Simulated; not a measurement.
The guess for Zn₃CdS₄ was proposed by analogy with related compounds (P3m1, No. 156). Its size is a guess.

```
Zn Cd S
1.0
     3.85000    0.00000    0.00000
    -1.92500    3.33420    0.00000
     0.00000    0.00000   12.60000
Zn Cd S
3 1 4
Direct
  0.66667 0.33333 0.75000
  0.33333 0.66667 0.50000
  0.66667 0.33333 0.25000
  0.33333 0.66667 0.00000
  0.33333 0.66667 0.68750
  0.66667 0.33333 0.43750
  0.66667 0.33333 0.93750
  0.33333 0.66667 0.18750
```

All numbers below come from DFT PBE, scalar-relativistic, plane waves, PAW. Cutoff 420 eV, Gaussian smearing, Γ-centred meshes. Cell and atoms relax first on a coarse mesh, the cell is then made exact in the group found at 0.06 to 0.08 Å, and last on a converged mesh; the steps can't lower the symmetry of their start. No spin polarisation.

A guess keeps its type if space group and coordination stay and the shape of the cell changes little (axis ratios within about 15 %, angles within 6°); the volume may change.

Problem. Does it keep its structure type, or change into something else?

Solution. It keeps its type. The symmetry stays P3m1 (No. 156). The volume per atom grows by 6.6 %, from 20.2 to 21.6 Å³. The shortest distance goes from 2.36 Å (Cd–S and Zn–S) to 2.35 Å (Zn–S). The ratio c/a of the conventional cell changes by a factor of 1.01. Counting neighbours within 15 % of an atom's shortest distance, the start has Cd 4, S 4, Zn 4 and the end Cd 4, S 4, Zn 4.

Energies over the elements count from the elements' standard structures at the same level, with no fitted energy shifts.

Problem. At what energy does it end?

Solution. −0.757 eV/atom.

The last run used a 12×12×2 mesh (in the run's order of axes) for its 8-atom cell and Gaussian smearing of 0.02 eV. The reference form of S is held partly by dispersion forces, which this level lacks. Symmetry constrained the relaxation, so the result can be a saddle point. Another cell of the same search, in Pmn2_1, lies 16 meV/atom lower, so this cell isn't the stable form at this level.

Timing: 3 of the runs behind this (PBE cell relaxation; inputs of 8 to 16 atoms) needed 17 s to 6.3 min of wall time each, on one thread of Intel Xeon Platinum 8259CL (Skylake/Cascade Lake). Launch command: `dft run input.yaml --threads 1 --pin off --max-ram 2560MiB --backend cpu --events-out ev --progress --plain --runs-dir out`. The hosts were shared, and the program was a development build.
